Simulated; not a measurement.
# GdSi2 (MoSi2 type): equation of state

One table from this session's results is given with a row withheld; the runs are named, their logs left out.

Computed with an electronic-structure code (DFT PBE+U (U_eff = 6 eV on Gd 4f), scalar-relativistic, plane waves, PAW, unless a step's input says otherwise).

2 further runs of the same task are left out: 2 that didn't finish. Runs told in other sessions of the task aren't counted.

## The system as given

It takes space group I4/mmm (No. 139, tetragonal). The conventional cell has a = 3.398 Å, b = 3.398 Å, c = 10.141 Å, α = 90.00°, β = 90.00°, γ = 90.00°. Around Gd (site symmetry 4/mmm) lie 10 Si at 2.99 to 3.18 Å and 4 Gd at 3.40 Å. Around Si (site symmetry 4mm) lie 4 Si at 2.57 Å and 5 Gd at 2.99 to 3.18 Å.

Structure file:

```xyz
3
Lattice="-1.6989 1.6989 5.0703 1.6989 -1.6989 5.0703 1.6989 1.6989 -5.0703" Properties=species:S:1:pos:R:3 pbc="T T T"
Gd    0.0000    0.0000    0.0000
Si    0.0000    0.0000    2.9908
Si    0.0000    0.0000    7.1499
```

An earlier run at PBE+U (U_eff = 6 eV on Gd 4f) left this cell at 19.513 Å³/atom and -0.02 GPa (12×12×12 mesh).

Volume factors to run: 0.980, 1.020, 0.960, 1.040, 1.070, 1.100, 0.945.

The first run:

Input file input.yaml:

```yaml
crystal:
  lattice:
    - [-1.6875428303, 1.6875428303, 5.0363108172]
    - [1.6875428303, -1.6875428303, 5.0363108172]
    - [1.6875428303, 1.6875428303, -5.0363108172]
  atoms:
    - { symbol: Gd, position: [0.0, 0.0, 0.0], spin: 8.01 }
    - { symbol: Si, position: [0.2949290808, 0.2949290808, 0.0] }
    - { symbol: Si, position: [0.7050709192, 0.7050709192, 0.0] }
basis:
  ecutwfc: 420
  ecutrho_ratio: 4
kpoints:
  mp_grid: { grid: [12, 12, 12] }
hamiltonian:
  xc: pbe
  hubbard:
    sites:
      - { species: Gd, l: f, u_eff: 6.0, starting_ns: start.occupation_matrices }
    ns_hold: { iters: 6 }
scf:
  occupations: { method: gaussian, width: 0.05 }
  lower_state_search: "off"
output:
  forces: true
  stress: true
  eigenvalues: true
  populations: true
magnetization:
  spin_polarized: true
relax:
  f_tol: 0.01
  max_steps: 40
  cell: { stress_tol: 0.1, fix: [volume] }
```

The open shells start from the occupation matrices of the run at the neighbouring geometry (file start.occupation_matrices).

Command:

```bash
> dft run input.yaml --threads 2 --pin off --max-ram 2662MiB --backend cpu --events-out ev --progress --plain --runs-dir out
```

Steps of the session up to this table: Scaling the volume by 0.980; At 1.020 of the relaxed volume; Scaling the volume by 0.960; Volume × 1.040; At 1.070 of the relaxed volume; At 1.100 of the relaxed volume; Scaling the volume by 0.945.

One table of the session follows, with a row left open; its other results are not shown here.

It belongs to the step «Energy and pressure against volume». 

```
volume (Å³/atom)  energy (meV/atom)  pressure (GPa)
          18.440              17.12            5.34
          18.733               8.81            3.74
          19.123               2.12            1.77
          19.513               0.00           -0.02
          19.904               2.04           -1.63
          20.294               7.80           -3.08
          20.879                  ?               ?
          21.465              43.99           -6.61
```

**Question.** Estimate the row for volume (Å³/atom) = 20.879.

Worked estimate for «energy (meV/atom)». A straight line through the neighbours (20.294, 7.80) and (21.465, 43.99) gives 7.80 + (43.99 − 7.80) × (20.879 − 20.294) / (21.465 − 20.294) = 25.88; a parabola fitted to 3 rows on both sides gives 22.34.

As computed: energy (meV/atom): 22.67; pressure (GPa): -5.00. In «energy (meV/atom)» the line misses by +3.21 and the parabola by -0.33.

To keep in mind: Warnings in the runs' records: filled band counts differ across k points, stability check not made.

Cost: 8 of the runs behind this (inputs of 3 atoms) took 67 s to 1.7 min of wall time each (median 74 s), on 2 threads of Arm Neoverse V1. The hosts were shared, so the times are rough. The program was a development build.
